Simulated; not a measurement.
Calculated 14N nuclear quadrupole resonance for Ge₃N₄ with one atom moved

Cell: a structure deposited in the COD, relaxed with PBE at fixed cell and then changed (atom 3 (Ge) moved by 0.15 Å).

```
Ge N
1.0
     0.00000    4.15455    4.15455
     4.15455    0.00000    4.15455
     4.15455    4.15455    0.00000
Ge N
6 8
Direct
  0.12500 0.12500 0.12500
  0.62500 0.12500 0.12500
  0.10163 0.11369 0.64609
  0.12500 0.62500 0.12500
  0.50000 0.50000 0.50000
  0.75000 0.75000 0.75000
  0.88320 0.88320 0.88320
  0.89960 0.36680 0.36680
  0.88320 0.88320 0.35040
  0.36680 0.89960 0.36680
  0.35040 0.88320 0.88320
  0.36680 0.36680 0.36680
  0.88320 0.35040 0.88320
  0.36680 0.36680 0.89960
```

Sites (sets of like atoms) are named by element and the number of their first atom in this list.

Computed with an electronic-structure code: DFT, PBE, plane waves and PAW (field gradients read without the response of the frozen cores, which leaves them typically 4 to 6 % off), scalar-relativistic, 420 eV cutoff, Γ-centred 6×6×6 k-points, Fermi–Dirac smearing 0.02 eV.

14N: I = 1, Q = 20.44 mb (year-2017 value). Static lattice, zero field.

Question: Predict the zero-field 14N lines of each site.

Answer: For I = 1 the lines are ν± = (3/4)|C_Q|(1 ± η/3) and ν₀ = |C_Q|η/2.

| site | atoms | V_zz (10²¹ V/m²) | C_Q (MHz) | η | line frequencies (MHz) |
| --- | --- | --- | --- | --- | --- |
| N7 | 7 | 4.29 | 2.12 | 0.13 | 0.134, 1.52, 1.66 |
| N8 | 8 | 3.88 | 1.92 | 0.20 | 0.193, 1.34, 1.53 |
| N9 | 9 | 4.64 | 2.29 | 0.06 | 0.0708, 1.69, 1.76 |
| N10 | 10 | 4.10 | 2.03 | 0.18 | 0.184, 1.43, 1.61 |
| N11 | 11 | 4.87 | 2.41 | 0.16 | 0.192, 1.71, 1.90 |
| N12 | 12 | 4.56 | 2.25 | 0.24 | 0.267, 1.56, 1.82 |
| N13 | 13 | 4.69 | 2.32 | 0.16 | 0.190, 1.64, 1.83 |
| N14 | 14 | 4.08 | 2.02 | 0.08 | 0.0852, 1.47, 1.55 |

At N8, N9, N10, N11, N12 and N14 V_zz points along its shortest bond, to Ge (within 4°) in each case.

The atoms aren't relaxed after the move (largest force 3.6 eV/Å).

The run behind this (14 atoms in its input) took 77 s on one thread of Intel Xeon 6975P-C (Granite Rapids), with a peak memory of 1 GiB. Command: `dft run input.yaml --threads 1 --pin off --max-ram 3072MiB --backend cpu --events-out ev --progress --plain --runs-dir out`. The host was shared with other jobs. The program was a development build.
